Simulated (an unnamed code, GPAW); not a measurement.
# methoxybenzenedithiol between two Ir chains: relaxation, then transmission at several levels, part 2 of 4

Aim: the conductance of methoxybenzenedithiol between two Ir chains after relaxation, and whether geometry, basis or functional moves it most.

GPAW 26.7.0 and the unnamed code; unnamed-code plane waves; relaxation of the junction with the lead ends held; PAW set soft_1 (the session's first sound run).

So far. Step 2 (Relaxation): The relaxation lowered the energy of the cell by 2.38 eV.

### 3. Plane-wave reference (PBE)

Plane waves give the reference curve, free of the bias of atom-centred orbitals.

This step: unnamed-code plane waves; Landauer transmission by layers, zero bias; PAW set soft_1 (unnamed code).

Input file input.yaml:

```yaml
crystal:
  lattice:
    - [12.8154943041, 0.0, 0.0]
    - [0.0, 9.3397266693, 0.0]
    - [0.0, 0.0, 43.6267348927]
  atoms:
    - { symbol: Ir, position: [0.5, 0.5, 0.0263599832] }
    - { symbol: Ir, position: [0.5, 0.5, 0.0790799497] }
    - { symbol: Ir, position: [0.5, 0.5, 0.1317999161] }
    - { symbol: Ir, position: [0.5, 0.5, 0.1845198826] }
    - { symbol: Ir, position: [0.5, 0.5, 0.237239849] }
    - { symbol: Ir, position: [0.5, 0.5, 0.2899598155] }
    - { symbol: Ir, position: [0.4172735441, 0.5164715724, 0.3371581804] }
    - { symbol: Ir, position: [0.4862697301, 0.5056602161, 0.3856706516] }
    - { symbol: S, position: [0.4116996693, 0.5179005312, 0.4314939292] }
    - { symbol: H, position: [0.6344427929, 0.490138544, 0.4586212364] }
    - { symbol: C, position: [0.4692014332, 0.5104090359, 0.4690836457] }
    - { symbol: C, position: [0.5760395331, 0.4971664657, 0.4766995401] }
    - { symbol: H, position: [0.3140279298, 0.5297722816, 0.488113293] }
    - { symbol: C, position: [0.3965740944, 0.519383066, 0.4936280679] }
    - { symbol: C, position: [0.6071293456, 0.4931079208, 0.5072447368] }
    - { symbol: H, position: [0.690011505, 0.4830395576, 0.5125471804] }
    - { symbol: C, position: [0.4281157558, 0.5152570106, 0.5244004624] }
    - { symbol: C, position: [0.5359466759, 0.5018188295, 0.5321162286] }
    - { symbol: H, position: [0.2221816352, 0.446542542, 0.5298398031] }
    - { symbol: H, position: [0.2368316452, 0.6381766387, 0.5298989654] }
    - { symbol: C, position: [0.2527923748, 0.538934065, 0.5426430609] }
    - { symbol: O, position: [0.3619043074, 0.5233449005, 0.5485690179] }
    - { symbol: S, position: [0.592474039, 0.4947261742, 0.569453023] }
    - { symbol: H, position: [0.2155939759, 0.544070907, 0.5651822648] }
    - { symbol: Ir, position: [0.5111155716, 0.5027390649, 0.6140198554] }
    - { symbol: Ir, position: [0.581396311, 0.4942397945, 0.6624582715] }
    - { symbol: Ir, position: [0.5, 0.5, 0.7100401845] }
    - { symbol: Ir, position: [0.5, 0.5, 0.762760151] }
    - { symbol: Ir, position: [0.5, 0.5, 0.8154801174] }
    - { symbol: Ir, position: [0.5, 0.5, 0.8682000839] }
    - { symbol: Ir, position: [0.5, 0.5, 0.9209200503] }
    - { symbol: Ir, position: [0.5, 0.5, 0.9736400168] }
kpoints:
  mp_grid: { grid: [1, 1, 2] }
hamiltonian:
  xc: pbe
  pseudopotentials: { kind: paw, paw: { folder: soft_1 } }
scf:
  occupations: { method: fermi_dirac, width: 0.1 }
output:
  transmission:
    leads: [[0, 1]]
    e_range: [-2, 2]
    de: 0.025
    kmesh: [1, 1]
    reduced_basis: true
  write_potential: true
  write_density: true
  volumetric_format: npy
  elf: true
```

Command:

```console
dft run input.yaml --threads 4 --pin off --max-ram 8192MiB --backend cpu --events-out ev --progress --plain --runs-dir out
```

Numbers of over 12 decimals in the logs are rounded to 6 here.

What it wrote:

```text
[...]
Crystal: 32 atoms, lattice volume = 5221.824 Å³
Basis set: ecut = 420 eV, 102085 PW (Γ)
Bands: 195, of which v1, the nominal top of the filled ones, is band 162 counted from 1 (161 counted from 0)
Symmetry: 1 space group operations
[...]
k-points: 2
[...]
SCF iter   1: F=—  HF=-195164.203875 eV  |F-HF|=—  |Δ(HF+E_count)|=         —  Δρ=2.66e-2  dr2=5.64e1  ethr=3.10e-3  ⟨swp⟩=8.0  Hψ=1610  notcnv=0  defer=3
[...]
SCF iter  13: F=-195152.964306 eV  HF=-195152.964306 eV  |F-HF|=1.56e-8  |Δ(HF+E_count)|=   1.26e-7  Δρ=5.66e-7  dr2=3.47e-8  ethr=3.09e-11  ⟨swp⟩=16.5  Hψ=1208  notcnv=0
SCF 1 converged in 13 iterations: F = -195152.964306 eV  dr2 = 3.47e-8
[...]
transmission: 8 of 78 steps passed
transmission: 16 of 78 steps passed
[...]
transmission: 78 of 78 steps passed
WARN: The output density's exchange-correlation potential varies sharply where the density is thin. Do not read a vacuum level from v_tot or v_xc, or from such a field of the output density. On a cell that repeats whose density bears no net charge and no dipole along the vacuum's axis use v_es (v_loc + v_h of the components); under efield.dipole_correction with no amplitude use v_es + v_field, which holds any externa [...]
SCF converged after 13 iterations
Free energy (F): -195152.964306 eV
[...]
Internal energy: -195151.420287 eV  (E = F + TS)
E sigma→0 (E₀):  -195152.192296 eV
Entropy (-TS):   -1.544019 eV (-48.251 meV/atom)
Fermi energy:    -3.858560 eV
[...]
--- Band table (eV) ---
  k-point 0: bands = [... 158 lower, -3.9553, -3.9511, -3.9309, -3.8398, -3.8303, -3.8279, -3.8173, -3.8116, ... 29 higher]
  k-point 1: bands = [... 158 lower, -3.9918, -3.9504, -3.9306, -3.9180, -3.8337, -3.8299, -3.8152, -3.6808, ... 29 higher]
--- Transmission ---
  basis      : 1053 plane waves across, 78 finite elements along
  points     : 1, standing for a mesh of 1 x 1
  filling    : by the input's occupations and mesh, since the crystals that have channels conduct as metals do. If one of these is a semiconductor, that mesh has misplaced its level
  energies   : 161 from -2.000000 to 2.000000 eV about the Fermi level, 0.025000 eV apart; the leads are filled to 0.000000 eV, and channels, transmission and decay are at 0.000000 eV
  crystal 0  : Ir1, at the sites [0, 1], period 2.3000 Å, over 27.60 Å; its Hamiltonian steps by up to 13.2 meV
    offset         : up to 0.0000 Å between an atom of the period and one for which it stands
    filled         : 8.2 meV over the level at which it is neutral
    channels       : 6.000000e0 a spin
    conductance    : 3.7456e14 S/m² at 300 K; may be off by some 0.0 % by where its bands' edges are placed, 0.9 % from the distance to neutral
  junction   : crystal 0 to crystal 0, 0.70 to 42.02 Å
    transmission   : 9.853959e-1 a spin
    conductance    : 6.3262e13 S/m² at 300 K (6.3117e13 on every other energy)
    error estimate : 0.2 % from the energy spacing and 0.0 % from band edges of the leads and from resonances (wavevectors taken as independent; lower de), 1.7 % from the steps of its leads' Hamiltonians or their offsets (lay more layers), 0.3 % from the distance to neutral
    resistance     : 1.3137e-2 Ω µm² beyond half of each lead's own
```

The job ended after 3.1 h (4 threads of Arm Neoverse V1, shared host; peak memory 6.3 GiB; 11 h of CPU time).

This step gave:

* free energy: -195152.9643 eV
* lead level: 0 eV from the Fermi level
* transmission at the Fermi level (one spin): 0.9854
* open channels of the lead at the Fermi level (one spin): 6
* step of the potential along the lead: 13.2 meV
* offset of the lead: 0 Å
* filling of the lead less its bulk value, in size: 8.2 meV
* conductance: 0.9773 G₀

One spin. Table of transmission, zone mean by energy, zero at the Fermi level:

| energy (eV) | transmission, zone mean |
| --- | --- |
| -2.000 | 0.870 |
| -1.900 | 0.868 |
| -1.800 | 0.908 |
| -1.750 | 0.920 |
| -1.700 | 0.877 |
| -1.600 | 0.413 |
| -1.500 | 0.0196 |
| -1.400 | 0.0781 |
| -1.300 | 0.484 |
| -1.250 | 0.806 |
| -1.200 | 0.478 |
| -1.100 | 0.169 |
| -1.000 | 0.0543 |
| -0.900 | 0.127 |
| -0.800 | 0.143 |
| -0.700 | 0.166 |
| -0.600 | 0.206 |
| -0.500 | 0.275 |
| -0.400 | 0.410 |
| -0.300 | 0.686 |
| -0.200 | 0.954 |
| -0.125 | 1.00 |
| -0.100 | 0.999 |
| 0.000 | 0.985 |
| 0.100 | 0.808 |
| 0.200 | 0.760 |
| 0.300 | 0.952 |
| 0.350 | 1.00 |
| 0.400 | 0.975 |
| 0.500 | 0.960 |
| 0.600 | 0.851 |
| 0.700 | 0.222 |
| 0.800 | 0.0548 |
| 0.900 | 0.0193 |
| 1.000 | 0.00880 |
| 1.100 | 0.00486 |
| 1.200 | 0.00308 |
| 1.300 | 0.00217 |
| 1.400 | 0.00166 |
| 1.500 | 0.00135 |
| 1.600 | 0.00115 |
| 1.700 | 0.00101 |
| 1.800 | 8.8e-4 |
| 1.900 | 7.2e-4 |
| 2.000 | 4.5e-4 |

One spin. Table of open channels, zone mean by energy, zero at the Fermi level:

| energy (eV) | open channels, zone mean |
| --- | --- |
| -2.000 | 3 |
| -1.900 | 4 |
| -1.800 | 4 |
| -1.700 | 4 |
| -1.600 | 4 |
| -1.500 | 4 |
| -1.400 | 6 |
| -1.300 | 6 |
| -1.200 | 6 |
| -1.100 | 6 |
| -1.000 | 6 |
| -0.900 | 6 |
| -0.800 | 6 |
| -0.700 | 6 |
| -0.600 | 6 |
| -0.500 | 6 |
| -0.400 | 6 |
| -0.300 | 6 |
| -0.200 | 6 |
| -0.100 | 6 |
| 0.000 | 6 |
| 0.100 | 4 |
| 0.200 | 4 |
| 0.300 | 4 |
| 0.400 | 4 |
| 0.500 | 4 |
| 0.600 | 4 |
| 0.700 | 4 |
| 0.800 | 4 |
| 0.900 | 4 |
| 1.000 | 3 |
| 1.100 | 3 |
| 1.200 | 3 |
| 1.300 | 3 |
| 1.400 | 3 |
| 1.500 | 3 |
| 1.600 | 3 |
| 1.700 | 3 |
| 1.800 | 3 |
| 1.900 | 3 |
| 2.000 | 3 |

Crystal 0, spin -, k parallel (0, 0); distinct values, listed up to 1.5 1/Å. Table of Im kz of the slowest decaying states by energy, zero at the Fermi level:

| energy (eV) | decay 1 (Å⁻¹) | decay 2 (Å⁻¹) | decay 3 (Å⁻¹) | decay 4 (Å⁻¹) |
| --- | --- | --- | --- | --- |
| -2.0000 | 0.0203 | 0.549 | 0.549 | 1.31 |
| -1.7500 | 0.415 | 0.415 | 1.28 | 1.30 |
| -1.5000 | 0.186 | 0.186 | 1.26 | 1.28 |
| -1.2500 | 1.23 | 1.25 | 1.32 | 1.40 |
| -1.0000 | 1.21 | 1.23 | 1.30 | 1.38 |
| -0.7500 | 1.18 | 1.20 | 1.27 | 1.36 |
| -0.5000 | 1.15 | 1.17 | 1.25 | 1.33 |
| -0.2500 | 1.12 | 1.14 | 1.22 | 1.31 |
| 0.0000 | 1.09 | 1.12 | 1.19 | 1.28 |
| 0.2500 | 0.283 | 0.283 | 1.06 | 1.09 |
| 0.5000 | 0.413 | 0.413 | 1.03 | 1.06 |
| 0.7500 | 0.500 | 1.00 | 1.03 | 1.11 |
| 1.0000 | 0.101 | 0.567 | 0.968 | 0.996 |
| 1.2500 | 0.217 | 0.620 | 0.935 | 0.964 |
| 1.5000 | 0.284 | 0.665 | 0.665 | 0.901 |
| 1.7500 | 0.333 | 0.702 | 0.702 | 0.867 |
| 2.0000 | 0.372 | 0.735 | 0.735 | 0.831 |

Crystal 0, spin -, k parallel (0, 0). The Re kz of states that move upwards by energy, zero at the Fermi level:

| energy (eV) | channel 1 (Å⁻¹) | channel 2 (Å⁻¹) | channel 3 (Å⁻¹) | channel 4 (Å⁻¹) | channel 5 (Å⁻¹) | channel 6 (Å⁻¹) |
| --- | --- | --- | --- | --- | --- | --- |
| -2.000 | -0.681 | -0.680 | 0.707 | - | - | - |
| -1.800 | -0.648 | -0.647 | 0.261 | 0.724 | - | - |
| -1.600 | -0.616 | -0.615 | 0.371 | 0.741 | - | - |
| -1.400 | -0.585 | -0.584 | 0.154 | 0.154 | 0.456 | 0.759 |
| -1.200 | -0.555 | -0.554 | 0.382 | 0.382 | 0.529 | 0.777 |
| -1.000 | -0.525 | -0.524 | 0.528 | 0.528 | 0.592 | 0.796 |
| -0.800 | -0.495 | -0.494 | 0.649 | 0.652 | 0.653 | 0.817 |
| -0.600 | -0.466 | -0.465 | 0.699 | 0.769 | 0.769 | 0.842 |
| -0.400 | -0.437 | -0.436 | 0.743 | 0.871 | 0.888 | 0.888 |
| -0.200 | -0.408 | -0.407 | 0.778 | 0.908 | 1.02 | 1.02 |
| 0.000 | -0.380 | -0.379 | 0.807 | 0.952 | 1.21 | 1.21 |
| 0.200 | -0.351 | -0.350 | 0.830 | 1.00 | - | - |
| 0.400 | -0.322 | -0.321 | 0.850 | 1.06 | - | - |
| 0.600 | -0.293 | -0.292 | 0.869 | 1.13 | - | - |
| 0.800 | -0.263 | -0.262 | 0.886 | 1.22 | - | - |
| 1.000 | -0.233 | -0.232 | 0.902 | - | - | - |
| 1.200 | -0.202 | -0.200 | 0.918 | - | - | - |
| 1.400 | -0.169 | -0.168 | 0.934 | - | - | - |
| 1.600 | -0.135 | -0.134 | 0.949 | - | - | - |
| 1.800 | -0.0974 | -0.0955 | 0.964 | - | - | - |
| 2.000 | -0.0492 | -0.0464 | 0.980 | - | - | - |

The electrostatic potential energy of an electron (with the applied field's), less the Fermi level, planar mean oscillates, so the rows of the table below give means over windows of 2.18 Å about each position, cut where the curve ends. Its first 14 maxima inside the range that stand out by 2 % of the span (Å: eV): 2.3: 5.41, 4.7: 5.39, 6.8: 5.37, 9.2: 5.32, 11.5: 5.23, 13.7: 4.89, 15.7: 4.87, 17.9: 4.77, 19.6: 4.46, 21.5: 3.55, 25.7: 4.61, 27.9: 4.79, 30.0: 4.87, 32.1: 5.21. Its first 14 minima: 1.2: 4.13, 3.5: 4.12, 5.8: 4.11, 8.0: 4.08, 10.3: 4.00, 12.7: 3.87, 14.7: 3.76, 16.9: 3.71, 18.9: 4.08, 20.6: 3.44, 23.1: 2.65, 26.8: 3.61, 28.9: 3.72, 31.0: 3.84.

Electrostatic potential energy of an electron (with the applied field's), less the Fermi level, planar mean against z; means over each step:

| z (Å) | electrostatic potential energy of an electron (with the applied field's), less the Fermi level, planar mean (eV) |
| --- | --- |
| 1.09 | 4.73 |
| 3.27 | 4.72 |
| 5.45 | 4.72 |
| 7.63 | 4.70 |
| 9.81 | 4.65 |
| 11.99 | 4.56 |
| 14.17 | 4.30 |
| 16.35 | 4.26 |
| 18.53 | 4.37 |
| 20.71 | 3.73 |
| 22.89 | 3.10 |
| 25.07 | 4.02 |
| 27.25 | 4.17 |
| 29.43 | 4.26 |
| 31.61 | 4.53 |
| 33.79 | 4.63 |
| 35.97 | 4.69 |
| 38.15 | 4.71 |
| 40.33 | 4.72 |
| 42.51 | 4.69 |

The valence density, planar mean oscillates, so the rows of the table below give means over windows of 2.33 Å about each position, cut where the curve ends. Its first 14 maxima inside the range that stand out by 2 % of the span (Å: e/Å³): 1.2: 0.122, 3.5: 0.122, 5.8: 0.121, 8.0: 0.122, 10.3: 0.122, 12.7: 0.122, 14.7: 0.122, 16.9: 0.123, 18.6: 0.0319, 21.2: 0.0649, 23.8: 0.105, 26.8: 0.124, 28.9: 0.122, 31.0: 0.122. Its first 14 minima: 2.3: 0.0188, 4.7: 0.0189, 6.8: 0.0191, 9.2: 0.0188, 11.5: 0.0190, 13.7: 0.0242, 15.7: 0.0230, 17.9: 0.0212, 19.6: 0.0272, 21.8: 0.0581, 25.7: 0.0231, 27.8: 0.0231, 30.0: 0.0237, 32.1: 0.0190.

The valence density, planar mean by z; means over each step:

| z (Å) | valence density, planar mean (e/Å³) |
| --- | --- |
| 1.17 | 0.0612 |
| 3.50 | 0.0612 |
| 5.83 | 0.0613 |
| 8.16 | 0.0612 |
| 10.48 | 0.0613 |
| 12.82 | 0.0634 |
| 15.14 | 0.0656 |
| 17.48 | 0.0611 |
| 19.80 | 0.0405 |
| 22.13 | 0.0691 |
| 24.46 | 0.0670 |
| 26.80 | 0.0633 |
| 29.12 | 0.0643 |
| 31.45 | 0.0620 |
| 33.79 | 0.0616 |
| 36.12 | 0.0616 |
| 38.45 | 0.0617 |
| 40.77 | 0.0617 |
| 43.10 | 0.0779 |

ELF in the ca plane at fractional y = 0.502, with atoms of Ir and S and H and C and O within 0.2 Å of it. It is the smooth field of the valence electrons, not physical close to the nuclei.

Ten even steps from '0' (0.00 × 1e-1) to '9' (9.97 × 1e-1), each cell a mean:
```
00000000000000000000000000000000000000000000
00000000000000000000000000000000000000000000
00000000000000000000000000000000000000000000
00000000000000000000000000000000000000000000
00000000000000000000000000145300000100000000
00000000000000000000110000589830013420000000
00000000000000000003774101799960047763000000
01100000000111000016999611699950289985100111
12221000001222110006999855657631378876322322
23321100112333210002688538724764662047434443
45532222321354321100136536657734885476355543
54553333432555532443247874113544655664454553
55543445443555535876773255224787311122355541
44443455543445437523785687477225333100134421
33332455532433336545642463267567688610123321
11112344321222126899830389852146577510012211
00001222211100014788610599940136753100000000
00000111110000001465300488502675366642000000
00000000000000000121000121004898689998300000
00000000000000000000000000004675479999610000
00000000000000000000000000001221125787510000
00000000000000000000000000000000001232100000
00000000000000000000000000000000000000000000
00000000000000000000000000000000000000000000
```
Columns run along c (16.0 Å, from fractional 0.28 to 0.65 of the cell), rows up along a (12.8 Å). Atoms in or near the plane, at fractional coordinates: Ir at (0.29, 0.50), Ir at (0.34, 0.42), Ir at (0.39, 0.49), S at (0.43, 0.41), H at (0.46, 0.63), C at (0.47, 0.47), C at (0.48, 0.58), C at (0.49, 0.40), C at (0.51, 0.61), H at (0.51, 0.69), C at (0.52, 0.43), C at (0.53, 0.54), O at (0.55, 0.36), S at (0.57, 0.59) and more.

Valence density in the ca plane at fractional y = 0.502, with atoms of Ir and S and H and C and O within 0.2 Å of it. It is the smooth field of the valence electrons, not physical close to the nuclei.

Ten steps, logarithmic in the rise over the least value, from '0' (0.0 e/Å³) to '9' (8.8 e/Å³), each cell a mean:
```
00000000000000000000000000000000000000000000
00000000000000000000000000000000000000000000
00000000000000000000000000000000000000000000
00000000000000000000000000000000000000000000
00000000000000000000000000000000000000000000
00000000000000000000000000000000000000000000
00000000000000000000000000000000023320000100
00000000000000000000000000012221246531112332
00000000000000000000000000136544466642235554
23322123321100000112210000135666666654455445
67764357764211112356642110124666555666655555
89985589996433333689974322235665323566543344
89975579986567765699985454456665434566431112
56643346654689985567754554555566666666543211
12211112223589974333333555543346666556787410
00000000011246642111112344431135654335887410
00000000000112210000000122110124532124664210
00000000000000000000000000000001111245654310
00000000000000000000000000000000001246655421
00000000000000000000000000000000000123333310
00000000000000000000000000000000000000000000
00000000000000000000000000000000000000000000
00000000000000000000000000000000000000000000
00000000000000000000000000000000000000000000
```
Columns run along c (16.0 Å, from fractional 0.23 to 0.59 of the cell), rows up along a (12.8 Å). Atoms in or near the plane, at fractional coordinates: Ir at (0.24, 0.50), Ir at (0.29, 0.50), Ir at (0.34, 0.42), Ir at (0.39, 0.49), S at (0.43, 0.41), H at (0.46, 0.63), C at (0.47, 0.47), C at (0.48, 0.58), C at (0.49, 0.40), C at (0.51, 0.61), H at (0.51, 0.69), C at (0.52, 0.43), C at (0.53, 0.54), O at (0.55, 0.36) and more.

Electrostatic potential energy in the ca plane at fractional y = 0.502, with atoms of Ir and S and H and C and O within 0.2 Å of it. With pseudopotentials it is smooth inside the atoms' cores, unlike the true potential.

Values in eV, 13 rows by 16 columns, each cell a mean:
```
  1   1   1   1   1   1   1   1   1   1   1   1   1   1   1   1
  1   1   1   1   1   1   1   1   1   1   1   1   1   1   1   1
  1   1   1   1   1   1   0   1   1   1   1   1   1   1   1   1
  1   1   1   0   0   0  -9  -2   1   1   1   1   0   0   1   1
  1   1   1  -2 -19 -11 -34  -6 -12 -24  -2   0 -13 -30  -4   1
 -8 -15  -2  -1 -22 -41 -33 -37 -29 -38 -23 -32 -34 -59 -20 -27
-40 -57 -12 -11 -33 -22  -8 -36  -8  -5 -37 -54 -11 -12 -29 -60
-16 -22 -28 -41 -19 -36 -34 -45 -16   0  -5  -8   0   1  -5 -16
 -1   1  -6 -12  -2 -19 -10 -13 -32   0   1   1   1   1   1   1
  1   1   1   1   0  -4  -2 -21 -27  -2   1   1   1   1   1   1
  1   1   1   1   1   0   0  -6  -7  -4   0   1   1   1   1   1
  1   1   1   1   1   1   0   0   0   0   1   1   1   1   1   1
  1   1   1   1   1   1   1   1   1   1   1   1   1   1   1   1
```
Columns run along c (16.0 Å, from fractional 0.36 to 0.73 of the cell; values clipped at the 3rd and 97th percentile), rows up along a (12.8 Å). Atoms in or near the plane, at fractional coordinates: Ir at (0.39, 0.49), S at (0.43, 0.41), H at (0.46, 0.63), C at (0.47, 0.47), C at (0.48, 0.58), C at (0.49, 0.40), C at (0.51, 0.61), H at (0.51, 0.69), C at (0.52, 0.43), C at (0.53, 0.54), O at (0.55, 0.36), S at (0.57, 0.59), Ir at (0.61, 0.51), Ir at (0.66, 0.58) and more.

T at the Fermi level is 0.985 of 6 open channels a spin, without spin-orbit coupling, which is large for these atoms.

(Continued in part 3 of 4.)

[Logs are printed without paths, hosts, clocks, repeated set-up lines and the standing remarks that a program may print on its own settings, such as how far it seeks lower states.]

[Hosts, paths, dates, database ids (printed as entryN), source tags and the programs' standing remarks are cut or masked in the printed files.]
